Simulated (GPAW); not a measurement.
The system is CsRe.

```
CELL_PARAMETERS angstrom
0.00000 3.42230 3.42230
3.42230 0.00000 3.42230
3.42230 3.42230 0.00000
ATOMIC_POSITIONS crystal
Cs 0.25000 0.25000 0.25000
Re 0.50000 0.50000 0.50000
```

The cell was built by a generator and needn't be a form met in nature.

Base run:

* Program: GPAW 26.7.0
* Functional: PBEsol
* Potentials or basis: PAW data sets generated in the run's folder for this functional
* Cutoff: 600 eV
* Basis: pw
* k mesh: 7 × 7 × 7
* Occupations: fermi-dirac, width 0.05 eV
* Spin: no spin polarisation

Its results: pressure -3.2 GPa.

Task: After a change of settings the same cell gave: pressure -1.5 GPa. Which change was it?
A. functional from PBEsol to BLYP
B. functional from PBEsol to r2SCAN; potentials or basis from PAW data sets generated in the run's folder for this functional to GPAW PAW data sets (gpaw-data 1.2.1)
C. functional from PBEsol to RPBE; potentials or basis from PAW data sets generated in the run's folder for this functional to the program's PAW data sets (release 1.2.1) made for this functional
D. functional from PBEsol to LDA; potentials or basis from PAW data sets generated in the run's folder for this functional to the program's PAW data sets (release 1.2.1) made for this functional

Result: B.

Caveats: the PAW data sets were made with another functional, which shifts forces and pressure a little (some runs).

Runs at the PBE level aren't shown here.

Timing: 6 timed runs behind this (inputs of 2 atoms) needed 1.7 to 5.4 min of wall time each (median 1.7 min), on one thread of Arm Neoverse V2. Among them: RPBE band structure, 1.7 min; LDA band structure, 1.7 min; PBEsol band structure, 1.7 min; BLYP band structure, 1.9 min; r2SCAN band structure, 5.4 min. The times give a sense of scale, and aren't a controlled comparison. The hosts were shared with other jobs, which can slow a run.
